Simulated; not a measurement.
# YNbO4: forces, levels, charges and fields

One self-consistent run on YNbO4 (a known structure type filled with other elements, at an estimated volume), nothing relaxed, to see gap or metal, charges, bonding, and the stress on the cell.

All numbers below are computed with an electronic-structure code (DFT, r2SCAN, no spin polarisation, plane waves, PAW).

## (1) The structure

Symmetry: C2/c, No. 15, monoclinic system. Conventional cell: a = 7.159 Å, b = 11.141 Å, c = 5.159 Å, α = 90.00°, β = 131.36°, γ = 90.00°. Around Y (site symmetry 2) lie 8 O at 2.35 to 2.45 Å. Nb (site symmetry 2) has 4 O at 1.88 to 1.96 Å as nearest neighbours. Around O (site symmetry 1) lie 2 Nb at 1.96 to 2.46 Å and 2 Y at 2.37 to 2.45 Å. O (site symmetry 1) is surrounded by 1 Nb at 1.88 Å and 2 Y at 2.35 to 2.41 Å.

Its coordinates follow in the input file.

Its first density is an earlier solution for the same cell, read from a checkpoint.

## (2) Self-consistent run

input.yaml

```yaml
crystal:
  lattice:
    - [-0.4103681, 0.0, 5.14273772]
    - [5.39099646, 0.0, 0.0]
    - [2.49031367, 5.57028939, 2.57136886]
  atoms:
    - { symbol: "Y", position: [0.87901, 0.12901, 0.24198] }
    - { symbol: "Y", position: [0.12099, 0.87099, 0.75802] }
    - { symbol: Nb, position: [0.35628, 0.60628, 0.28744] }
    - { symbol: Nb, position: [0.64372, 0.39372, 0.71256] }
    - { symbol: O, position: [0.49157, 0.28591, 0.43614] }
    - { symbol: O, position: [0.07229, 0.77795, 0.43614] }
    - { symbol: O, position: [0.50843, 0.71409, 0.56386] }
    - { symbol: O, position: [0.92771, 0.22205, 0.56386] }
    - { symbol: O, position: [0.78732, 0.44772, 0.9203] }
    - { symbol: O, position: [0.29238, 0.13198, 0.9203] }
    - { symbol: O, position: [0.21268, 0.55228, 0.0797] }
    - { symbol: O, position: [0.70762, 0.86802, 0.0797] }
  symmetry: { tolerance: 0.0003 }
kpoints:
  mp_grid: { grid: [5, 5, 5], shift: [0, 0, 0] }
  band_path:
    path:
      - [0.0, 0.0, 0.0]
      - [0.5, -0.5, 0.0]
      - [0.5, -0.5, -0.33930408]
      - [0.5, 0.5, 0.33930408]
      - [0.5, 0.5, 0.5]
      - [0.0, 0.0, 0.0]
      - [0.0, 0.0, -0.5]
      - [0.5, 0.0, 0.0]
      - [0.0, 0.0, 0.0]
      - [0.0, 0.5, 0.0]
    npoints: 6
magnetization:
  spin_polarized: false
scf:
  occupations: { method: fermi_dirac }
  lower_state_search: "off"
  max_iter: 200
hamiltonian:
  pseudopotentials: { kind: paw }
  xc: r2scan
basis:
  ecutwfc: 500
  fft_grid_basis: typed
output:
  forces: true
  stress: true
  eigenvalues: true
  bader: true
  populations: true
  elf: true
  write_potential: true
  volumetric_format: npy
  dos:
    e_range: [-12, 8]
    de: 0.05
    projected: { site_lists: { Nb: [Nb], O: [O], "Y": ["Y"] } }
checkpoint:
  read: saved_state
```

What it wrote:

```text
Warning: crystal.lattice misses the space group found at crystal.symmetry.tolerance 3.0e-4 in a digit that the deck types, which is why this is a warning: making the lattice exact moves one of its numbers by a whole unit of that number's last typed decimal, or more. The operation that it misses by the most changes a squared length by the fraction 1.83e-7. The run uses the lattice that is a stretch of the typed one, with no rotation, onto the one that keeps every operation to a double's rounding (on a very oblique basis the stretch itself rounds by more); the deck's lattice vector that moved farthest moved by 2.79e-7 Å. To run the lattice as typed, set crystal.symmetry.tolerance under 1.83e-7, the least fraction by which an operation that the lattice misses changes a squared length (the same key also sets how far an atom may lie from its image, so lowering it can lose operations that the atoms keep only within it), or set crystal.symmetry.detect: false (a key that needs symmetry detection or time reversal refuses this as the deck is read). crystal.lattice made exact, in Å and degrees: [[-0.41036809999999957, -1.8786073521546217e-8, 5.14273772], [5.390996459999995, 2.4679222242555233e-7, 1.9601503549203117e-24], [2.4903139249999975, 5.570289504003092, 2.57136886]]. Pasted over the deck's crystal.lattice, beside positions in fractional coordinates, it runs the same cell (given as lengths and angles, that cell in the form's own orientation, a rigid turn of the misfit's size from the one run here, for which a checkpoint.post_process_only pass over this run's state can be refused: where this run relaxes nothing, give such a pass this deck's own crystal.lattice, as typed; behind a relaxation, as crystal.lattice, the state's own cell, identity.cell in its checkpoint.json), and a matrix so pasted ends this notice, except on a very skew basis of the lattice, where the rounding of the pasted numbers themselves can read as a misfit: the cell is then moved again, and that move is told again. The lattice as run is in this notice's lattice.as_run_ang field (Run.prep()["deck_notices"] in Python, the deck_notice line of an events file, deck_notices of dft run --dry-run=json, or deck_notices in record.json in the deck's checkpoint.write directory).
Warning: RAYON_NUM_THREADS=1 ignored (pool sized by the plan → 1); use --threads N
Engine: dft, aarch64-unknown-linux-gnu
Pseudopotentials: kind: paw
Pseudopotential: Y, paw, valence charge 11, recommended cutoff 500 eV (meta_gga), Y.paw
Pseudopotential: Nb, paw, valence charge 13, recommended cutoff 500 eV (meta_gga), Nb.paw
Pseudopotential: O, paw, valence charge 6, recommended cutoff 500 eV (meta_gga), O.paw
Functional definition: r2SCAN
  parameter k0 = 0.174
  parameter k1 = 0.065
  parameter a1 = 4.9479
  exchange = r2scan_x(k0 = k0, k1 = k1, a1 = a1)
  correlation = r2scan_c
Crystal: 12 atoms, lattice volume = 154.433 Å³
Basis set: ecut = 500 eV, 3931 PW (Γ), exchange–correlation on 160×160×200 points (64 copies of the dense FFT grid, shifted against one another)
Bands: 60, of which v1, the nominal top of the filled ones, is band 48 counted from 1 (47 counted from 0)
Symmetry: 4 space group operations
Space group: C2/c (ITA 15), of the structure as read, at distance tolerance 1.6e-3 Å
k-points: 39 of 125
Non-local potential: Y, projectors of the file, l = 0: 3, l = 1: 2, l = 2: 2, l = 3: 1
Non-local potential: Nb, projectors of the file, l = 0: 3, l = 1: 2, l = 2: 2, l = 3: 1
Non-local potential: O, projectors of the file, l = 0: 2, l = 1: 2, l = 2: 1
PAW form: soft (Blöchl's): semilocal exchange-correlation on the pseudo side does not see the compensation charge
PAW frozen core: Y, regenerated for the run's functional (the file was generated under x = pbe(κ = 0.804, μ = 0.2195149727645171), c = pbe(β = 0.06672455060314922))
PAW frozen core: Nb, regenerated for the run's functional (the file was generated under x = pbe(κ = 0.804, μ = 0.2195149727645171), c = pbe(β = 0.06672455060314922))
PAW frozen core: O, regenerated for the run's functional (the file was generated under x = pbe(κ = 0.804, μ = 0.2195149727645171), c = pbe(β = 0.06672455060314922))
PAW one-centre angular grid: Y, 590 points (default); XC on 160 Gauss nodes
PAW one-centre angular grid: Nb, 590 points (default); XC on 160 Gauss nodes
PAW one-centre angular grid: O, 302 points (default); XC on 160 Gauss nodes
Initial density: read from a saved state, or passed on in memory by an earlier SCF of this step, an earlier step, the calling program or the single point that the run made first
Initial wavefunctions: pseudopotential atomic-orbital guess
Functional: x = r2scan, c = r2scan; τ floored in thin density (d = 2e-4 eV/Å³)
iter 1 solved again at ethr=7.83e-7 eV; its pass at ethr=3.10e-3 eV (dr2=7.52e-4 eV) is discarded
SCF iter   1: F=-21415.966419 eV  HF=-21415.964196 eV  |F-HF|=2.22e-3  |Δ(HF+E_count)|=         —  Δρ=9.27e-4  dr2=6.67e-4  dr2_τ=9.17e-4  ethr=7.83e-7  ⟨swp⟩=3.1  Hψ=13933  notcnv=0
preconditioner: auto → Resta (q_TF=auto, 2.520 Å⁻¹)  ε∞=4.4  [insulator: Δε(μ)=3.948 eV  Ē_g=14.122 eV  σ=0.100 eV  W_gap=1.00  n_scr=36 (ndim 8)  ℏωp=26.0 eV  f_vac=0.026  D(μ)=0.00/eV (n_scr^D=0)  ε∞_Penn≈4.4]
SCF iter   2: F=-21415.966780 eV  HF=-21415.966519 eV  |F-HF|=2.61e-4  |Δ(HF+E_count)|=   2.32e-3  Δρ=4.71e-4  dr2=1.17e-4  dr2_τ=1.52e-4  ethr=6.95e-7  ⟨swp⟩=2.0  Hψ=3743  notcnv=0
SCF iter   3: F=-21415.966809 eV  HF=-21415.966746 eV  |F-HF|=6.38e-5  |Δ(HF+E_count)|=   2.27e-4  Δρ=2.23e-4  dr2=3.51e-5  dr2_τ=3.22e-5  ethr=1.22e-7  ⟨swp⟩=2.0  Hψ=3405  notcnv=0
SCF iter   4: F=-21415.966896 eV  HF=-21415.966895 eV  |F-HF|=8.59e-7  |Δ(HF+E_count)|=   1.50e-4  Δρ=3.10e-5  dr2=1.28e-6  dr2_τ=3.45e-7  ethr=3.66e-8  ⟨swp⟩=2.0  Hψ=4073  notcnv=0
SCF iter   5: F=-21415.966896 eV  HF=-21415.966896 eV  |F-HF|=1.19e-8  |Δ(HF+E_count)|=   9.29e-7  Δρ=1.37e-5  dr2=2.06e-7  dr2_τ=5.93e-8  ethr=1.34e-9  ⟨swp⟩=2.3  Hψ=3527  notcnv=0
SCF iter   6: F=-21415.966896 eV  HF=-21415.966896 eV  |F-HF|=8.09e-8  |Δ(HF+E_count)|=   1.02e-7  Δρ=8.51e-6  dr2=1.11e-7  dr2_τ=2.06e-8  ethr=1.04e-10  ⟨swp⟩=10.4  Hψ=14956  notcnv=0
SCF iter   7: F=-21415.966896 eV  HF=-21415.966896 eV  |F-HF|=1.82e-9  |Δ(HF+E_count)|=   7.51e-9  Δρ=1.84e-6  dr2=4.64e-9  dr2_τ=2.79e-10  ethr=1.04e-10  ⟨swp⟩=7.8  Hψ=12456  notcnv=0
SCF 1 converged in 7 iterations: F = -21415.966896 eV  dr2 = 4.64e-9
NSCF: frozen V_eff on 55 k-points
SCF converged after 7 iterations
Free energy (F): -21415.966896 eV
Harris-Foulkes:  -21415.966896 eV  (|F-HF|=1.82e-9)
Internal energy: -21415.966896 eV  (E = F + TS)
E sigma→0 (E₀):  -21415.966896 eV
Fermi energy:    10.421988 eV
--- Per-component energies (eV) ---
  E_band       = -584.274851
  E_kinetic    = 2798.143359
  E_local      = -5593.442314  (includes V_loc(G=0)·N_el)
  E_nonlocal   = 704.881946
  E_hartree    = 1884.693792
  E_xc         = -1266.308731
  E_vxc        = -1767.551503  (∫ρ·V_xc dr)
  E_paw        = -13138.358060  (= ΣΔE_a)
  E_vpaw       = -604.187000  (= ΣTr[D̂ρ^β])
  E_aug_tail   = 0.007955  (compensation charges beyond the density's cutoff)
  E_vtau       = 108.483666  (kinetic-family band-sum trace: ∫τ·v_τ [+ j·A + Jᵃ·Aᵃ] dr)
  E_ewald      = -6804.636548
  E_core_change = -0.948296  (= ΣΔE_core)
  E_smearing   = -0.000000  (= −TS)
  E_closure    = -0.000000  (closes the sum)
  Σ components = -21415.966896   (vs F -21415.966896, Δ=0.00e0)
--- Forces (eV/Å), atoms counted from 1 ---
  atom   1  Y     -0.00000000     0.04673530     0.00000000
  atom   2  Y      0.00000000    -0.04673530    -0.00000000
  atom   3  Nb     0.00000000    -0.08602404    -0.00000000
  atom   4  Nb    -0.00000000     0.08602404     0.00000000
  atom   5  O      0.39617026    -0.23611499    -0.30129562
  atom   6  O     -0.39617024    -0.23611503     0.30129562
  atom   7  O     -0.39617026     0.23611499     0.30129562
  atom   8  O      0.39617024     0.23611503    -0.30129562
  atom   9  O     -0.19698408    -0.43564659    -0.28934146
  atom  10  O      0.19698412    -0.43564657     0.28934146
  atom  11  O      0.19698408     0.43564659     0.28934146
  atom  12  O     -0.19698412     0.43564657    -0.28934146
  max |Σ_I F_I| component: 5.55e-17 eV/Å
--- Stress (GPa, compression-positive) ---
       -9.266629      -0.000000       0.472759
       -0.000000      -8.253239       0.000000
        0.472754       0.000000      -9.344931
  P = ⅓ Tr σ = -8.9549 GPa (-89.549 kbar)
--- Band table (eV; the first three rows and the last of 39) ---
  k-point 0: bands = ["-47.7054", "-47.6943", "-32.8756", "-32.8489", "-23.2431", "-23.2192", "-23.2030", "-23.1178", "-23.1069", "-23.0857", "-12.6407", "-12.4687", "-12.4392", "-12.4307", "-12.3583", "-12.1246", "-9.5875", "-8.6488", "-8.2970", "-8.2546", "-8.2443", "-8.1407", "-8.0822", "-8.0237", "4.1275", "4.2194", "4.2815", "4.4067", "4.4549", "4.5361", "5.2728", "5.4975", "5.7307", "6.0698", "6.3174", "6.4656", "6.4696", "6.6243", "6.8251", "6.8685", "7.2229", "7.2522", "7.4016", "7.4203", "7.9820", "8.0103", "8.1611", "8.4759", "12.6667", "12.8133", "13.0115", "13.1771", "13.7643", "14.0053", "14.7514", "15.1097", "15.2528", "15.4146", "15.6688", "15.8767"]
  k-point 1: bands = ["-47.7052", "-47.6946", "-32.8731", "-32.8515", "-23.2445", "-23.2140", "-23.2053", "-23.1228", "-23.1042", "-23.0848", "-12.6057", "-12.5547", "-12.5247", "-12.3203", "-12.2767", "-12.1959", "-9.4386", "-8.6258", "-8.3789", "-8.3738", "-8.3049", "-8.1849", "-8.0315", "-7.9444", "4.1965", "4.2084", "4.3283", "4.3752", "4.4942", "4.5662", "5.4578", "5.5194", "5.6861", "5.9019", "6.0809", "6.3631", "6.5665", "6.5862", "6.8702", "7.0035", "7.0178", "7.4461", "7.4884", "7.5428", "7.6299", "8.1009", "8.2011", "8.4460", "12.6209", "12.7426", "12.8953", "13.3168", "13.7572", "14.0286", "14.8650", "15.1759", "15.2228", "15.5094", "15.9017", "15.9059"]
  k-point 2: bands = ["-47.7048", "-47.6950", "-32.8666", "-32.8580", "-23.2466", "-23.2088", "-23.2042", "-23.1324", "-23.0999", "-23.0834", "-12.6145", "-12.5889", "-12.5050", "-12.3509", "-12.2335", "-12.2057", "-9.1014", "-8.6084", "-8.4982", "-8.4888", "-8.4708", "-8.3201", "-7.9465", "-7.8601", "3.9763", "3.9966", "4.6386", "4.7109", "4.8167", "4.9430", "5.0729", "5.4599", "5.5177", "5.7723", "6.0781", "6.1748", "6.4431", "6.5662", "6.8149", "6.9590", "7.0764", "7.1957", "7.4796", "7.8208", "7.9589", "7.9769", "8.2728", "8.3676", "12.4504", "12.6790", "12.9175", "13.3648", "13.7653", "14.0510", "15.0171", "15.1538", "15.1992", "15.6695", "15.9165", "16.1220"]
  k-point 38: bands = ["-47.7012", "-47.6985", "-32.8663", "-32.8582", "-23.2426", "-23.2302", "-23.1764", "-23.1590", "-23.0873", "-23.0814", "-12.6439", "-12.6110", "-12.4724", "-12.4092", "-12.2062", "-12.1927", "-8.9167", "-8.7260", "-8.5344", "-8.4183", "-8.3509", "-8.2717", "-8.1395", "-7.9178", "4.2272", "4.3161", "4.6779", "4.7231", "4.9879", "5.0678", "5.2727", "5.2966", "5.4796", "5.6615", "5.9763", "6.1984", "6.4427", "6.7512", "6.7854", "6.9774", "7.0084", "7.2708", "7.3485", "7.5013", "7.6883", "7.8202", "7.9904", "8.2674", "12.6840", "12.7292", "13.0812", "13.2746", "13.9863", "14.0854", "14.7357", "15.1623", "15.1795", "15.3639", "15.7704", "15.9216"]
--- Löwdin populations: 12 sites ---
  site symbol       q [e]
     0      Y      9.7206
     1      Y      9.7206
     2     Nb     11.3711
     3     Nb     11.3711
     4      O      6.7086
     5      O      6.7086
     6      O      6.7086
     7      O      6.7086
     8      O      6.6387
     9      O      6.6387
    10      O      6.6387
    11      O      6.6387
  spilling = 0.004451 (of n_electrons = 96.000000)
--- Bader charges: 12 sites ---
  site symbol  charge [e]  shift [e]
     0      Y      2.3204     0.0002
     1      Y      2.3204     0.0002
     2     Nb      2.7947     0.0057
     3     Nb      2.7947     0.0057
     4      O     -1.3110     0.0008
     5      O     -1.3110     0.0008
     6      O     -1.3110     0.0008
     7      O     -1.3110     0.0008
     8      O     -1.2465     0.0020
     9      O     -1.2465     0.0020
    10      O     -1.2465     0.0020
    11      O     -1.2465     0.0020
  estimated error of the sums over rays = 4.1e-4 e
```

Wall time 2.5 min (1 thread of an Arm CPU, shared host); peak memory 0.93 GiB.

## (3) How far from equilibrium

The largest forces, with each atom's nearest neighbour:

```
atom  force (eV/Å)  nearest  distance (Å)   direction
  O9         0.559      Nb4          1.88  towards it
 O10         0.559      Nb4          1.88  towards it
 O11         0.559      Nb3          1.88  towards it
 O12         0.559      Nb3          1.88  towards it
  O5         0.551      Nb3          1.96  towards it
  O7         0.551      Nb4          1.96  towards it
  O8         0.551      Nb4          1.96  towards it
  O6         0.551      Nb3          1.96  towards it
```

Diagonalising the stress gives -9.78, -8.83, -8.25 GPa, so P = -8.95 GPa (positive in compression).

## (4) Bands along the path

From bands.tsv, levels at the corners of the path, in eV from the valence-band top on the mesh:

```
point  band 46  band 47  band 48  band 49  band 50  band 51
    Γ    -0.47    -0.31     0.00     4.19     4.34     4.54
    A    -0.87    -0.52    -0.52     3.99     3.99     4.72
   I2    -0.68    -0.46    -0.46     4.06     4.06     4.77
    I    -0.68    -0.46    -0.46     4.06     4.06     4.77
   M2    -0.66    -0.42    -0.42     4.08     4.08     4.77
    Γ    -0.47    -0.31     0.00     4.19     4.34     4.54
    Y    -0.43    -0.20    -0.13     3.94     4.20     4.45
   L2    -0.55    -0.47    -0.43     4.28     4.33     4.65
    Γ    -0.47    -0.31     0.00     4.19     4.34     4.54
   V2    -0.52    -0.35    -0.35     4.28     4.44     4.45
```

The same bands between the corners:

```
distance (1/Å)  band 48  band 49
          0.00     0.00     4.19
          0.27    -0.19     4.20
          0.54    -0.39     3.98
          0.81    -0.52     3.99
          0.94    -0.52     4.00
          1.07    -0.50     4.03
          1.19    -0.46     4.06
          1.59    -0.36     4.22
          1.98    -0.36     4.22
          2.38    -0.46     4.06
          2.44    -0.44     4.07
          2.50    -0.42     4.07
          2.56    -0.42     4.08
          2.85    -0.32     4.13
          3.15    -0.16     4.26
          3.44     0.00     4.19
          3.63    -0.02     4.16
          3.82    -0.08     4.03
          4.00    -0.13     3.94
          4.23    -0.19     4.09
          4.45    -0.24     4.24
          4.68    -0.43     4.28
          4.90    -0.30     4.26
          5.13    -0.08     4.23
          5.35     0.00     4.19
          5.57    -0.11     4.25
          5.78    -0.25     4.29
          6.00    -0.35     4.28
```

## (5) Total and projected density of states

Counts of states in windows (eV from the Fermi level; tetrahedra), total and projected:

```
from    to  total  Nb d   O p   Y d
-6.5  -6.0   3.81  0.94  2.47  0.23
-6.0  -5.5   5.72  1.27  3.86  0.39
-5.5  -5.0   5.10  0.94  3.60  0.31
-5.0  -4.5   5.33  0.74  4.04  0.29
-4.5  -4.0   4.62  0.45  3.74  0.19
-4.0  -3.5   6.00  0.38  5.11  0.23
-3.5  -3.0   6.35  0.24  5.65  0.25
-3.0  -2.5   5.92  0.11  5.50  0.16
-2.5  -2.0   5.11  0.06  4.85  0.09
-2.0  -1.5   0.02  0.00  0.02  0.00
-1.5  -1.0   0.00  0.00  0.00  0.00
-1.0  -0.5   0.00  0.00  0.00  0.00
-0.5   0.0   0.00  0.00  0.00  0.00
 0.0   0.5   0.00  0.00  0.00  0.00
 0.5   1.0   0.00  0.00  0.00  0.00
 1.0   1.5   0.00  0.00  0.00  0.00
 1.5   2.0   0.00  0.00  0.00  0.00
 2.0   2.5   4.08  2.84  0.78  0.27
 2.5   3.0   3.83  2.58  0.85  0.22
 3.0   3.5   1.76  1.06  0.32  0.23
```

On the mesh the valence top lies at -1.95 eV and the conduction bottom at 2.00 eV on this scale.

## (6) Charges

Gathered by element (positive charge: electrons given up): Löwdin charges also hold the electrons that the projection spills.

```
element  atoms  Bader charge (e)  Bader volume (Å³)  Löwdin charge (e)
      Y      2             +2.32               12.3              +1.28
     Nb      2             +2.79                9.9              +1.63
      O      8    -1.31 to -1.25       13.5 to 14.0     -0.71 to -0.64
```

Löwdin charges rest on a small set of atomic orbitals that misses 0.4 % of the electrons, so they need not add up to the cell's charge and can differ from Bader's even in sign.

## (7) Real-space fields

Maps in the plane spanned by a and b at height 0.436 along c (axes of the input's cell), one cell: a runs left to right (16 points from zero), b bottom to top (16 points), 95° apart. Inside the augmentation spheres the fields are the smooth ones.

Valence density. Ten steps from '0' (0.05 e/Å³) to '9' (7.14 e/Å³), finer at the low end (step k begins (100^(k/10) - 1)/99 of the way up):
```
3443100012222212
6775310234432124
8997421345542135
9997422355532136
7875432344421125
4554443322210013
2234554321100001
1234554322100001
2233444554310012
4432235787521124
5532247999631235
5431147998531245
4320135776421234
2100013443212222
1000001111123321
1111000001123321
```

ELF. Ten even steps from '0' (0.02) to '9' (0.83):
```
7997300023200001
9999610378730017
9579710599972049
8379611699972059
9998200378851049
8862231024420026
2212674000000001
0004762122100000
4201322688620024
8730028999950158
9961169738950279
9960179759940279
8730169999710037
3200037887100002
0000002320002200
0232000000002200
```

Atoms within 0.2 Å of the plane, in fractions of a and b: O at (0.49, 0.29), O at (0.07, 0.78).

At the density minimum on some short contacts:

```
contact  length (Å)  minimum at (fraction)  density (e/Å³)   ELF
Nb3–O11       1.876   deep in a PAW sphere               –     –
 Y1–O11       2.353                   0.53           0.343  0.13
```

```
fraction  Nb3–O11  Y1–O11
     0.2        5    3.41
     0.3     3.67    1.93
     0.4     1.99   0.728
     0.5      1.2   0.348
     0.6     1.41   0.487
     0.7     2.63    1.22
     0.8     4.94    3.49
```

(Smooth valence density in e/Å³ at fractions of each contact.)

## (8) Results

```
           quantity                                  value
      largest force                        0.559 eV/Å on O
           pressure                               -9.0 GPa
gap (mesh and path)                      3.94 eV, indirect
   least direct gap                                4.08 eV
      Bader charges  Y +2.32, Nb +2.79, O -1.31 to -1.25 e
```

It is gapped: 3.94 eV, with the least direct gap at 4.08 eV; within 0.7 eV of the edges the states project mainly on O p (95 %) below and Nb d (69 %) and O p (20 %) above. A semilocal functional usually gives too small a gap. Nb loses most charge (+2.79 e on average) and O gains most (-1.28 e). The pressure of -9.0 GPa says the cell is too large, and unequal principal stresses would change its shape. With forces up to 0.56 eV/Å (on O), a relaxation would move the atoms.
